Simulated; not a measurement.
# LaBi: a single-point run

Wanted: a converged single-point run for LaBi, and a check of what comes out. The structure is shown as the input types it.

Computed with an electronic-structure code (density functional or hybrid calculation with the settings of its input, plane waves (as first typed), unless a step's input says otherwise).

3 further runs of the same task are left out: 1 for a known fault of the program, 2 that didn't finish.

## Step 1: The system as given

Symmetry: Fm-3m, No. 225, cubic system. Conventional cell: a = 6.660 Å, b = 6.660 Å, c = 6.660 Å, α = 90.00°, β = 90.00°, γ = 90.00°. Around La (site symmetry m-3m) lie 6 Bi at 3.33 Å. Around Bi (site symmetry m-3m) lie 6 La at 3.33 Å.

Structure file:

```cif
data_structure
_symmetry_space_group_name_H-M 'P 1'
_symmetry_Int_Tables_number 1
_cell_length_a 4.7093
_cell_length_b 4.7093
_cell_length_c 4.7093
_cell_angle_alpha 60.000
_cell_angle_beta 60.000
_cell_angle_gamma 60.000
_cell_volume 73.85
loop_
_atom_site_label
_atom_site_type_symbol
_atom_site_fract_x
_atom_site_fract_y
_atom_site_fract_z
_atom_site_occupancy
La1 La 0.00000 0.00000 0.00000 1
Bi1 Bi 0.50000 0.50000 0.50000 1
```

## Step 2: The calculation

Input file input.yaml:

```yaml
crystal:
  lattice:
    - [0.0, 3.3299842651, 3.3299842651]
    - [3.3299842651, 0.0, 3.3299842651]
    - [3.3299842651, 3.3299842651, 0.0]
  atoms:
    - { symbol: La, position: [0.0, 0.0, 0.0] }
    - { symbol: Bi, position: [0.5, 0.5, 0.5] }
kpoints:
  mp_grid: { grid: [4, 4, 4] }
hamiltonian:
  xc: r2scan
scf:
  occupations: { method: fermi_dirac, width: 0.02 }
  n_extra_bands: 4
  max_iter: 91
output:
  forces: true
  stress: true
  eigenvalues: true
basis:
  ecutrho_ratio: 2
```

Launch:

```sh
> dft run input.yaml --threads 4 --pin off --max-ram 3686MiB --backend cpu --events-out ev --progress --plain --runs-dir out
```

What happens when this is run?

The program finished normally, with warnings (cutoff below recommended). Its log warns: «basis.ecutrho_ratio = 2 (ecutrho = 1000 eV) is below the records' recommended 2000 eV»

In the input, basis.ecutrho_ratio is 2. The density grid can't hold the products of the orbitals.

The test: delete basis.ecutrho_ratio (the default then holds).

Of two timed runs behind this (inputs of 2 atoms), the shorter took 2.6 s of wall time and the longer 5.3 s, on 4 threads (processor not recorded). Among them: r2SCAN single point, 5.3 s. The program was a development build.
